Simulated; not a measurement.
# One input, then a changed one: CaS (CsCl type)

First run: DFT, PBEsol, all-electron LAPW, scalar-relativistic.

Command: `dft run input.yaml --threads 1 --pin off --max-ram 2048MiB --backend cpu --events-out ev --progress --plain --runs-dir out` It took 13 s on 1 thread of Arm Neoverse V1, with other jobs on the host, peak memory 0.32 GiB.

```yaml
crystal:
  lattice:
    - [2.5326003483, 0.0, 0.0]
    - [0.0, 2.5326003483, 0.0]
    - [0.0, 0.0, 2.5326003483]
  atoms:
    - { symbol: Ca, position: [0.0, 0.0, 0.0] }
    - { symbol: S, position: [0.5, 0.5, 0.5] }
kpoints:
  mp_grid: { grid: [13, 13, 13] }
  band_path:
    path:
      - [0.0, 0.0, 0.0]
      - [0.0, 0.5, 0.0]
      - [0.5, 0.5, 0.0]
      - [0.0, 0.0, 0.0]
      - [0.5, 0.5, 0.5]
      - [0.0, 0.5, 0.0]
      - [0.5, 0.5, 0.5]
      - [0.5, 0.5, 0.0]
    npoints: 8
scf:
  occupations: { method: fermi_dirac, width: 0.05 }
hamiltonian:
  xc: pbesol
  pseudopotentials: { kind: all_electron, lapw: { basis_error: 0.001 } }
output:
  forces: true
  stress: true
  eigenvalues: true
  populations: true
  dos: { projected: true, de: 0.2, e_range: [-14, 8] }
```

The cell comes from a relaxation on PAW files under the same functional, begun from a prototype that needn't be the stable phase.

This run: volume at 0.4 of the series' base cell.

It converges in 7 SCF iterations at a pressure of 348.8 GPa.

The input is then changed:

```diff
 scf:
-  occupations: { method: fermi_dirac, width: 0.05 }
+  occupations: { method: tetrahedron }
+  mixing: { algorithm: msr1, beta: 0.7, ndim: 16 }
 hamiltonian:
   pseudopotentials: { kind: all_electron, lapw: { basis_error: 0.001 } }
+  dispersion: d4
 output:
   populations: true
-  dos: { projected: true, de: 0.2, e_range: [-14, 8] }
```

**Question.** Predict the outcome of the changed run.

**Answer.** It converges in 7 SCF iterations. More than one line changes, and not each need have an effect.
